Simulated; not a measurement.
# InGaP2: the cost of one run

Method: DFT PBE, scalar-relativistic, plane waves, PAW.

### 1 The structure to begin with

Symmetry: Pmm2, No. 25, orthorhombic system. Conventional cell: a = 5.367 Å, b = 5.515 Å, c = 2.750 Å, α = 90.00°, β = 90.00°, γ = 90.00°. Around In (site symmetry mm2) lie 4 P at 2.03 to 2.25 Å. Ga (site symmetry mm2) is surrounded by 2 Ga at 2.75 Å and 2 In at 2.86 Å. P (site symmetry m) is surrounded by 2 In at 2.03 to 2.25 Å and 1 P at 2.24 Å.

Structure file:

```
In Ga P
1.0
     5.36663    0.00000    0.00000
     0.00000    5.51547    0.00000
     0.00000    0.00000    2.74991
In Ga P
1 1 2
Cartesian
  0.0000 0.0000 0.4794
  2.6833 0.0000 2.2395
  0.0000 3.8765 1.6827
  0.0000 1.6389 1.6827
```

The cell is invented: random cell by space group and Wyckoff sites (Pmm2, No. 25). Lengths come from tabulated atomic sizes and are only a guess.

### 2 Probe: one point on a coarse mesh

Input file input.yaml:

```yaml
crystal:
  lattice:
    - [5.36663174, 0.0, 0.0]
    - [0.0, 5.5154675, 0.0]
    - [0.0, 0.0, 2.74990738]
  atoms:
    - { symbol: In, position: [0.0, 0.0, 0.17433703] }
    - { symbol: Ga, position: [0.5, 0.0, 0.81439457] }
    - { symbol: P, position: [0.0, 0.70285053, 0.61192494] }
    - { symbol: P, position: [0.0, 0.29714947, 0.61192494] }
basis:
  ecutwfc: 420
kpoints:
  mp_grid: { grid: [4, 4, 6] }
hamiltonian:
  xc: pbe
scf:
  occupations: { method: gaussian, width: 0.1 }
  lower_state_search: "off"
output:
  forces: true
  stress: true
  eigenvalues: true
```

Launch:

```console
dft run input.yaml --threads 1 --pin off --max-ram 2560MiB --backend cpu --events-out ev --progress --plain --runs-dir out
```

What time and memory should one allow on 1 thread of Intel Xeon Platinum 8488C (Sapphire Rapids), shared host?

About 5.4 s, with a peak of 0.4 GiB.
